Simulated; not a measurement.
Level: PBE, no spin polarisation; 420 eV; 9×9×9 Γ-centred mesh; fermi-dirac occupations (width 0.1 eV); the program, fixed geometry.

Computed maps in the lattice plane spanned by a (left to right, 4.11 Å, 12 points from zero) and b (bottom to top, 4.11 Å, 12 points from zero), 90° apart, at height 0.500 along c. The fields are smooth PAW ones with compensation charges, not the true ones near nuclei.

Valence density. Digits on a logarithmic scale: 0 up to 0.03 e/Å³, each further digit a factor of 1.6, 9 from 1.3 e/Å³ up:
```
679997656665
799999765556
799999765556
799999765556
679997656665
667776667776
656665679997
765556799999
765556799999
765556799999
656665679997
667776667776
```

ELF. Ten even steps from '0' (0.15) to '9' (0.65):
```
216961244444
169896146664
298089246564
169896146664
216961244444
421212421212
244444216961
146664169896
246564298089
146664169896
244444216961
421212421212
```

Question: The cell is YSi₂Ru₂. Which atoms lie within 0.2 Å of this plane, and where (fractions of a and b)?

Answer: Ru at (0.75, 0.25), Ru at (0.25, 0.75). The whole cell:
```
CELL_PARAMETERS angstrom
0.00000 4.11377 0.00000
4.11377 0.00000 0.00000
2.05689 2.05689 -4.78902
ATOMIC_POSITIONS crystal
Y 0.00000 0.00000 0.00000
Ru 0.75000 0.25000 0.50000
Ru 0.25000 0.75000 0.50000
Si 0.37100 0.37100 0.25800
Si 0.62900 0.62900 0.74200
```

Origin: a known structure type with other elements, at an estimated volume, so it need not be a known compound.

Timing: the run behind this (5 atoms in its input) needed 58 s on one thread (processor not recorded). The program was a development build.
